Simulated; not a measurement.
Elements on the sites of an ideal rock salt lattice, at a guessed lattice constant:

```
CELL_PARAMETERS angstrom
-4.47100 -4.47100 0.00000
0.00000 4.47100 4.47100
-4.47100 4.47100 -4.47100
ATOMIC_POSITIONS crystal
N 0.16667 0.33333 0.83333
N 0.66667 0.33333 0.83333
N 0.50000 0.50000 0.50000
N 0.00000 0.50000 0.50000
N 0.33333 0.66667 0.16667
N 0.83333 0.66667 0.16667
N 0.16667 0.83333 0.83333
N 0.66667 0.83333 0.83333
N 0.50000 0.00000 0.50000
N 0.00000 0.00000 0.50000
N 0.33333 0.16667 0.16667
N 0.83333 0.16667 0.16667
V 0.50000 0.00000 0.00000
V 0.00000 0.00000 0.00000
V 0.33333 0.16667 0.66667
V 0.50000 0.50000 0.00000
V 0.00000 0.50000 0.00000
V 0.83333 0.66667 0.66667
Zr 0.83333 0.16667 0.66667
Zr 0.66667 0.33333 0.33333
Zr 0.16667 0.33333 0.33333
Zr 0.33333 0.66667 0.66667
Zr 0.66667 0.83333 0.33333
Zr 0.16667 0.83333 0.33333
```

Cell and atoms were relaxed without symmetry on coarser meshes and computed once more. Method: DFT PBE, scalar-relativistic, plane waves, PAW.

Plane waves to 420 eV, a k mesh through Γ of 6×6×5 on the computed 24-atom cell and Gaussian smearing (0.10 eV); no spin polarisation.

The relaxation ran on 3×3×2 (shifted) and then 4×4×3 k points with a smearing of 0.1 eV, from sites shaken by 0.02 Å.

Q: What does the relaxation give?

A: A volume of 10.56 Å³/atom and no gap on the mesh. It lies 1.29 eV/atom below the elements' standard states (static lattices, no corrections for gases). The atoms leave their sites by 0.16 Å (root mean square) and 0.28 Å at most, and the cell stretches by up to 1.4 % at fixed volume.

```
CELL_PARAMETERS angstrom
-4.41972 -4.44939 -0.03606
0.03256 4.45286 4.40491
-4.34701 4.34087 -4.32535
ATOMIC_POSITIONS crystal
N 0.17497 0.32560 0.84570
N 0.66908 0.32735 0.84685
N 0.49800 0.50256 0.50276
N 0.99301 0.49856 0.50739
N 0.33388 0.66627 0.14682
N 0.83090 0.67037 0.14769
N 0.16088 0.84255 0.82984
N 0.67417 0.81667 0.84826
N 0.50252 0.00633 0.50766
N 0.99944 0.99852 0.50800
N 0.33473 0.17358 0.15141
N 0.83176 0.17308 0.14502
V 0.46307 0.98623 0.01140
V 0.02948 0.99210 0.98918
V 0.36688 0.20301 0.67458
V 0.50148 0.47658 0.96809
V 0.01446 0.53926 0.01346
V 0.79407 0.63099 0.67428
Zr 0.83724 0.15979 0.68822
Zr 0.66475 0.33676 0.32899
Zr 0.16618 0.33771 0.32067
Zr 0.32963 0.66765 0.68172
Zr 0.66488 0.83439 0.31697
Zr 0.16523 0.83762 0.33105
```

Cost: 2 runs of about 43 core-minutes in all (earlier runs that led there not counted), on Arm Neoverse N1 (shared hosts).